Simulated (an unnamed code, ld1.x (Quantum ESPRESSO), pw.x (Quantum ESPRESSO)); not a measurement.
Equation-of-state test of one ultrasoft potential (fluorine)

- Element: F
- Generator: ld1.x (Quantum ESPRESSO) 7.5
- Type: ultrasoft
- Functional: PBE
- Relativity: scalar-relativistic
- Frozen core: [He]
- Valence charge: 7
- Reference configuration: 2s2 2p5
- Partial waves: 2s (bound): rcut 0.55, rcutus 0.75 bohr; 2s channel at 2.6 Ry: rcut 0.55, rcutus 0.75 bohr; 2p (bound): rcut 0.75, rcutus 1.00 bohr; 2p channel at 1.65 Ry: rcut 0.75, rcutus 1.00 bohr; 3d channel at 0.05 Ry: rcut 0.70, rcutus 0.80 bohr
- Local potential: all-electron potential smoothed inside 0.75 bohr (lloc = -2)
- Core correction: none
- Augmentation charge: PSQ, inside the norm-conserving radii

Crystal test: fcc F in pw.x 7.5, no spin, 16³ k-points, Fermi–Dirac smearing 0.01 Ry, cutoffs 170/900 Ry. The reference is all-electron LAPW (unnamed code) with the same functional, mesh and smearing; V0 and B0 come from Birch–Murnaghan fits to the pressures at five volumes. Errors are pseudo minus all-electron; Δ is the rms difference of the E(V) curves that follow from these fits, minima aligned, over ±6 % about the mean V0. Mesh and smearing are coarse, so the numbers serve the comparison and aren't converged zero-temperature values; the lattice is a test structure that the element need not adopt.

```json
{"V (Å³/atom)": "9.902", "P all-electron (GPa)": "2.59", "P pseudo (GPa)": "2.63"}
{"V (Å³/atom)": "10.162", "P all-electron (GPa)": "1.20", "P pseudo (GPa)": "1.24"}
{"V (Å³/atom)": "10.423", "P all-electron (GPa)": "0.02", "P pseudo (GPa)": "0.06"}
{"V (Å³/atom)": "10.684", "P all-electron (GPa)": "-0.97", "P pseudo (GPa)": "-0.94"}
{"V (Å³/atom)": "10.944", "P all-electron (GPa)": "-1.80", "P pseudo (GPa)": "-1.78"}
```

All-electron: a0 = 3.468 Å (V0 = 10.43 Å³/atom), B0 = 43.0 GPa.

Pseudopotential: mean pressure error (GPa): +0.04; a0 (Å): 3.469; a0 error (%): +0.03; B0 error (%): +0.0; Δ (meV/atom): 0.1.

At the middle volume, how do free energy and pressure move when the wave cutoff is lowered (ecutrho held at 900 Ry)?

```tsv
cutoff (Ry)	shift of F (meV/atom)	shift of P (GPa)
76	+53.9	-4.34
102	+29.1	-0.62
136	+3.8	-0.55
```

The run at the middle volume (145 k-points, 5 iterations) took about 37 s on one core of a shared host (Neoverse-V2, 32 threads, 247 GiB, load 27).
